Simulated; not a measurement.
**From the elastic tensor of SmZn to moduli and sound speeds**

These are results of an electronic-structure code, DFT PBE, scalar-relativistic, plane waves, PAW, and for the lanthanide a 4f-in-core norm-conserving potential, not measurements. Cutoff 690 eV, 12×12×12 k-points (Γ-centred), Gaussian smearing of 0.10 eV. No spin polarisation.

Space group Pm-3m (No. 221), cubic, a = 3.625 Å. Sm has 8 Zn at 3.14 Å and 6 Sm at 3.62–3.63 Å; Zn is surrounded by 8 Sm at 3.14 Å and 6 Zn at 3.62–3.63 Å.

The cell has the caesium chloride type, in a space group that the part of the Crystallography Open Database at hand lists for this formula; it was reached from a generator's guess. In a metal, frequencies and elastic constants depend on the k mesh and the smearing, soft modes and shear constants most.

Relaxed-ion constants (GPa, on the Cartesian axes of the calculation):
C11 = 83.3, C12 = 44.2, C13 = 44.2, C22 = 83.3, C23 = 44.2, C33 = 83.3, C44 = 38.4, C55 = 38.4, C66 = 38.3 GPa; the others vanish.

Density 7.521 g/cm³; 2 atoms in 47.63 Å³.

With S = C⁻¹: B_V = (C11+C22+C33+2(C12+C13+C23))/9, G_V = (C11+C22+C33−C12−C13−C23+3(C44+C55+C66))/15, 1/B_R = S11+S22+S33+2(S12+S13+S23), 15/G_R = 4(S11+S22+S33−S12−S13−S23)+3(S44+S55+S66); Hill is their mean. Then v_l = √((B+4G/3)/ρ), v_t = √(G/ρ), v_m = [(2/v_t³+1/v_l³)/3]^(−1/3) and Θ = (ħ/k_B)·v_m·(6π²n/V)^(1/3) for n atoms in the volume V; E = 9BG/(3B+G), ν = (3B−2G)/(2(3B+G)) and A^U = 5G_V/G_R + B_V/B_R − 6.

- Bulk modulus, Voigt / Reuss / Hill: 57.2 / 57.2 / 57.2 GPa
- Shear modulus, Voigt / Reuss / Hill: 30.8 / 27.7 / 29.2 GPa
- Young's modulus: 75 GPa
- Poisson ratio: 0.282
- Pugh ratio B/G: 1.96 (over 1.75, the rule of thumb for ductile)
- Universal anisotropy index: 0.57
- Longitudinal and transverse sound speeds: 3577 and 1972 m/s
- Debye temperature from the mean sound speed: 227 K

The lanthanide is trivalent by construction, without f bands, f moments or other valences.

Cost: the PBE elastic-constant run behind this (2 atoms in its input) took 16 min of wall time on one thread of Intel Xeon at 2.5 GHz (Skylake/Cascade Lake), with a peak memory of 0.96 GiB. Launch command: `dft run input.yaml --threads 1 --pin off --max-ram 2816MiB --backend cpu --events-out ev --progress --plain --runs-dir out`. The host was shared, so the time is rough. The program was a development build.
